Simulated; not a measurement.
Below is a relaxed structure of Sc2SnS. The cell was found from a structure generator's guess, not taken from experiment.

Level of theory: DFT PBE, scalar-relativistic, plane waves, PAW. Cutoff 420 eV, Γ-centred mesh, Gaussian smearing, no spin polarisation.

```
Sc Sn S
1.0
     3.54470    0.00000    0.00000
    -1.77235    3.06980    0.00000
     0.00000    0.00000    7.74919
Sc Sn S
2 1 1
Direct
  0.33333 0.66667 0.19392
  0.66667 0.33333 0.80608
  0.00000 0.00000 0.50000
  0.00000 0.00000 0.00000
```

The zero of energy is the elements' standard structures at the same level; no fitted shifts are applied. The references include grey tin.

Q: Find its symmetry and describe it.

A: P-3m1 (No. 164). Conventional cell: a = 3.545 Å, c = 7.749 Å. Sc is surrounded by 3 S at 2.54 Å, 3 Sn at 3.13 Å and 9 Sc at 3.54–3.64 Å; Sn is surrounded by 6 Sc at 3.13 Å, 6 Sn at 3.54 Å and 2 S at 3.87 Å; around S lie 6 Sc at 2.54 Å, 6 S at 3.54 Å and 2 Sn at 3.87 Å.

Q: How far does it lie from the elements in energy?

A: −1.17 eV/atom. It lies below the elements, which doesn't yet make it stable against other compounds or structures.

Q: Is it a metal?

A: Yes, bands cross the Fermi level on the 18×18×6 mesh.

The last run used an 18×18×6 mesh (in the run's order of axes) for its 4-atom cell and Gaussian smearing of 0.10 eV. The reference form of S is held partly by dispersion forces, which this level lacks. A later test with randomly moved atoms came back to the same energy, though modes that don't fit the test's cell weren't probed.

Wall times with 4 atoms in the input, where recorded: PBE single point (2 runs), 2.2 to 8 s each; PBE cell relaxation, 60 s. They ran on one thread of Intel Xeon Platinum 8259CL (Skylake/Cascade Lake). Launch command: `dft run input.yaml --threads 1 --pin off --max-ram 3072MiB --backend cpu --events-out ev --progress --plain --runs-dir out`. Each time covers all that its run computed. The hosts were shared with other jobs. The program was a development build.
